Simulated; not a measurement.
Suppose Ba2AlOsC6N6 takes space group Fm-3m (No. 225), with Ba on 8c; Al on 4a; Os on 4b; C on 24e; N on 24e. Recipe of this trial structure of Ba2AlOsC6N6: cyanide-bridged rock-salt net of two metals, 2 guest cations a cell.

Method: DFT PBE, scalar-relativistic, plane waves, PAW. Cutoff 420 eV, Γ-centred mesh, Gaussian smearing, no spin polarisation.

Energies over the elements count from the elements' standard structures at the same level (N₂ as a molecule), with no fitted energy shifts.

Question: Give the relaxed lattice parameters and positions.

Answer:

Space group Fm-3m (No. 225). a = 10.384 Å, b = 10.384 Å, c = 10.384 Å, α = 90.00°, β = 90.00°, γ = 90.00°
| atom | site | symmetry | x | y | z |
| --- | --- | --- | --- | --- | --- |
| Ba | 8c | -43m | 0.2500 | 0.7500 | 0.7500 |
| Al | 4a | m-3m | 0.0000 | 0.0000 | 0.0000 |
| Os | 4b | m-3m | 0.5000 | 0.0000 | 0.0000 |
| C | 24e | 4m.m | 0.1950 | 0.0000 | 0.0000 |
| N | 24e | 4m.m | 0.3106 | 0.0000 | 0.0000 |

Ba is surrounded by 12 C at 3.72 Å and 12 N at 3.72 Å; Al has 6 C at 2.02 Å; around Os lie 6 N at 1.97 Å; C is surrounded by 1 N at 1.20 Å, 1 Al at 2.02 Å, 4 C at 2.86 Å, 1 Os at 3.17 Å, 4 Ba at 3.72 Å, 4 N at 3.73 Å and 4 N at 3.81 Å; around N lie 1 C at 1.20 Å, 1 Os at 1.97 Å, 4 N at 2.78 Å, 1 Al at 3.23 Å, 4 Ba at 3.72 Å, 4 C at 3.73 Å and 4 C at 3.81 Å. Another local minimum with the same sites may exist.

Question: And its energy and gap?

Answer: The energy over the elements is +0.18 eV/atom and the gap on the 6×6×6 mesh of the 16-atom cell is 0 eV (a metal). A positive value: parting into the elements would lower its energy.

The last run used Gaussian smearing of 0.10 eV. Spin–orbit coupling, which can matter for Os, is left out. The reference form of C is held partly by dispersion forces, which this level lacks. A structure relaxed within its symmetry needn't be a true minimum.

Wall times with 16 atoms in the input, where recorded: PBE single point, 24 s; PBE cell relaxation (2 runs), 71 s to 2.2 min each. They ran on one thread of Intel Xeon Platinum 8488C (Sapphire Rapids). Launch command: `dft run input.yaml --threads 1 --pin off --max-ram 2560MiB --backend cpu --events-out ev --progress --plain --runs-dir out`. This isn't a like-for-like benchmark. The hosts were shared, and the program was a development build.
